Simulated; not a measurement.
## Cs$_{2}$NaVF$_{6}$: relaxation

The command:

```bash
dft run input.yaml --threads 2 --pin off --max-ram 4096MiB --backend cpu --events-out ev --progress --plain --runs-dir out
```

The input file (plane waves):

```yaml
crystal:
  lattice:
    - [0.0, 4.390605, 4.390605]
    - [4.390605, 0.0, 4.390605]
    - [4.390605, 4.390605, 0.0]
  atoms:
    - { symbol: Cs, position: [0.25, 0.25, 0.25] }
    - { symbol: Cs, position: [0.75, 0.75, 0.75] }
    - { symbol: V, position: [0.0, 0.0, 0.0], spin: 2.0 }
    - { symbol: F, position: [0.7769, 0.2231, 0.2231] }
    - { symbol: F, position: [0.2231, 0.7769, 0.2231] }
    - { symbol: F, position: [0.2231, 0.7769, 0.7769] }
    - { symbol: F, position: [0.7769, 0.2231, 0.7769] }
    - { symbol: F, position: [0.2231, 0.2231, 0.7769] }
    - { symbol: F, position: [0.7769, 0.7769, 0.2231] }
    - { symbol: Na, position: [0.5, 0.5, 0.5] }
kpoints:
  mp_grid: { grid: [5, 5, 5], shift: [0, 0, 0] }
magnetization:
  spin_polarized: true
scf:
  occupations: { method: fermi_dirac }
  lower_state_search: "off"
hamiltonian:
  pseudopotentials: { kind: paw }
  xc: pbe
basis:
  ecutwfc: 420
  fft_grid_basis: typed
relax:
  max_steps: 80
  cell: { p_target: 0.0 }
  f_tol: 0.03
output:
  forces: true
  stress: true
  eigenvalues: true
  bader: true
  populations: true
  elf: true
  write_potential: true
  volumetric_format: npy
  dos:
    e_range: [-12, 8]
    de: 0.05
    projected: { site_lists: { Cs: [Cs], F: [F], Na: [Na], V: [V] } }
checkpoint:
  read: saved_state
```

Origin of the cell: a known structure type with other elements, at an estimated volume, so it need not be a known compound.

The smearing width isn't typed, so it takes its default of 0.1 eV.

The saved state is a converged single point of the same cell, with its larger moments on V3 up.

Steps («new basis» is an SCF on plane waves selected anew at the same cell):

| step | ΔF (meV/atom) | max force component (eV/Å) | P (GPa) | volume (Å³) | SCF iterations | step was |
| --- | --- | --- | --- | --- | --- | --- |
| 1 | 0.0 | 0.223 | 1.81 | 169.28 | 8 | accepted |
| 2 | -1.3 | 0.090 | 0.38 | 173.35 | 6 | accepted |
| 3 | -1.3 | 0.014 | 0.02 | 173.96 | 5 | accepted |
| 4 | -2.9 | 0.014 | 0.20 | 173.96 | 7 | new basis |
| 5 | -2.8 | 0.001 | 0.03 | 174.56 | 5 | accepted |
| 6 | -2.9 | 0.001 | 0.03 | 174.56 | 6 | new basis |

The starting structure.

Space group Fm-3m (No. 225); the run's cell has a = 6.209 Å, b = 6.209 Å, c = 6.209 Å, α = 60.00°, β = 60.00°, γ = 60.00°. Shortest distances: F–V 1.96 Å, F–Na 2.43 Å, F–F 2.77 Å, Cs–F 3.11 Å.

The relaxed structure.

Space group Fm-3m (No. 225); the run's cell has a = 6.273 Å, b = 6.273 Å, c = 6.273 Å, α = 60.00°, β = 60.00°, γ = 60.00°. Shortest distances: F–V 1.98 Å, F–Na 2.46 Å, F–F 2.80 Å, Cs–F 3.15 Å.

```
CELL_PARAMETERS angstrom
0.00000 4.43577 4.43577
4.43577 0.00000 4.43577
4.43577 4.43577 0.00000
ATOMIC_POSITIONS crystal
Cs 0.25000 0.25000 0.25000
Cs 0.75000 0.75000 0.75000
V 0.00000 0.00000 0.00000
F 0.77706 0.22294 0.22294
F 0.22294 0.77706 0.22294
F 0.22294 0.77706 0.77706
F 0.77706 0.22294 0.77706
F 0.22294 0.22294 0.77706
F 0.77706 0.77706 0.22294
Na 0.50000 0.50000 0.50000
```

```yaml
Free_energy_lowered_by: 2.9 meV/atom
Volume_change: 3.12 %
Final_pressure: 0.03 GPa
Relaxation_steps_listed: 6
Site_moments_at_the_end_small_spheres_which_read_low: V3 +1.5 μB
Total_moment: 2.00 μB
```

Caveats: the relaxation held the start's symmetry, so the end may be a saddle point.

It ran for 61 s of wall time on 2 CPU thread(s) of a shared host, from a saved density.
